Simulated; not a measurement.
# One structure, 6 elements: KNb2, CaNb2, ScNb2, Nb2Co, Nb2Cu, Nb2Ga

Plane-wave DFT with scalar-relativistic PAW potentials, cutoff 420 eV, Γ-centred meshes chosen by cell and gap, Gaussian smearing with energies taken to zero width. Every cell was relaxed (cell and atoms) in a run of its own, within the symmetry of its start. Functional: PBE.

All members share space group P6/mmm and the same sites; only the element on one set of sites changes (K, Ca, Sc, Co, Cu, Ga). Members needn't be the stable form of their composition. Energies over the elements, where given, are against the elements' standard states in the same functional (H₂, N₂, O₂ and halogens uncorrected, Hg as a solid). The first member:

Space group P6/mmm (No. 191). a = 5.166 Å, b = 5.166 Å, c = 2.909 Å, α = 90.00°, β = 90.00°, γ = 120.00°
| atom | site | symmetry | x | y | z |
| --- | --- | --- | --- | --- | --- |
| K | 1a | 6/mmm | 0.0000 | 0.0000 | 0.0000 |
| Nb | 2d | -6m2 | 0.3333 | 0.6667 | 0.5000 |

```csv
compound,V (Å³/atom),a (Å),c (Å),energy over elements (eV/atom)
KNb2,22.41,5.166,2.909,1.454
CaNb2,21.58,4.947,3.056,0.563
ScNb2,19.86,4.849,2.925,0.139
Nb2Co,15.67,4.501,2.681,0.443
Nb2Ga,17.51,4.669,2.783,0.029
```

Task: Predict the member with Cu.

Result: V (Å³/atom) 16.56, a (Å) 4.616, c (Å) 2.692, energy over elements (eV/atom) 0.412. Interpolating linearly in position along the row between Co and Ga would give 16.59 Å³/atom (0.2 % too large), with 0.236 eV/atom over the elements. Over the whole series the volume has no steady trend along the row (least for Co); all are metallic on the mesh; none is bound against its elements in this structure, and Ga comes closest. A least volume inside the transition series is what filling first bonding and then antibonding d states gives.

Spin polarisation was left out, and a magnetic state may lie lower.

Run times: 13 timed runs behind this needed 4 to 79 s of wall time each (median 45 s), on one thread of various Arm Neoverse and Intel Xeon processors (where recorded). Launch command of the longest: `dft run input.yaml --threads 1 --pin off --max-ram 2560MiB --backend cpu --events-out ev --progress --plain --runs-dir out`. Some hosts were shared with other jobs. The program was a development build.
